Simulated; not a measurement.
**Structures of SiW3: which is lowest?**

Plane-wave DFT with scalar-relativistic PAW potentials, cutoff 420 eV, Γ-centred meshes chosen by cell and gap, Gaussian smearing with energies taken to zero width. Every cell was relaxed (cell and atoms) in a run of its own, within the symmetry of its start. Functional: PBE.

Relaxed structures (starts from databases or built by putting these elements on another compound's sites):
A. I4/mmm, 4 atoms in the computed cell, a = 3.870 Å, c = 8.208 Å; sites (symmetry × multiplicity) Si 4/mmm × 2, W -4m2 × 4 + 4/mmm × 2; start: built
B. Pm-3m, 4 atoms in the computed cell, a = 3.944 Å; sites (symmetry × multiplicity) Si m-3m × 1, W 4/mm.m × 3; start: built
C. P6_3/mmc, 8 atoms in the computed cell, a = 4.402 Å, c = 7.504 Å; sites (symmetry × multiplicity) Si -6m2 × 2, W -6m2 × 2 + 3m. × 4; start: built

Rank them by energy. Could pressure change the order?

| structure | group | E − E(lowest) (meV/atom) | V (Å³/atom) | gap on mesh (eV) |
| --- | --- | --- | --- | --- |
| A | I4/mmm | 0.0 | 15.36 | 0.00 |
| B | Pm-3m | 39 | 15.34 | 0.00 |
| C | P6_3/mmc | 227 | 15.74 | 0.00 |

A is lowest, 39 meV/atom under B. The two lowest differ in volume by under 3 %, too little for a first-order estimate of what pressure does to that pair (other pairs aren't weighed here); with rigid cells even 3 % in favour of the higher one would need about 14 GPa. Other structures may lie lower than all of these, and vibrations aren't counted.

Spin-orbit coupling is left out, which matters for the bands of heavy elements.

Run times: 3 timed runs behind this (PBE cell relaxation; inputs of 4 to 8 atoms) took 36 s to 3.7 min of wall time each, on one thread of Intel Xeon Platinum 8259CL (Skylake/Cascade Lake). Launch command: `dft run input.yaml --threads 1 --pin off --max-ram 2560MiB --backend cpu --events-out ev --progress --plain --runs-dir out`. The hosts were shared, and the program was a development build.
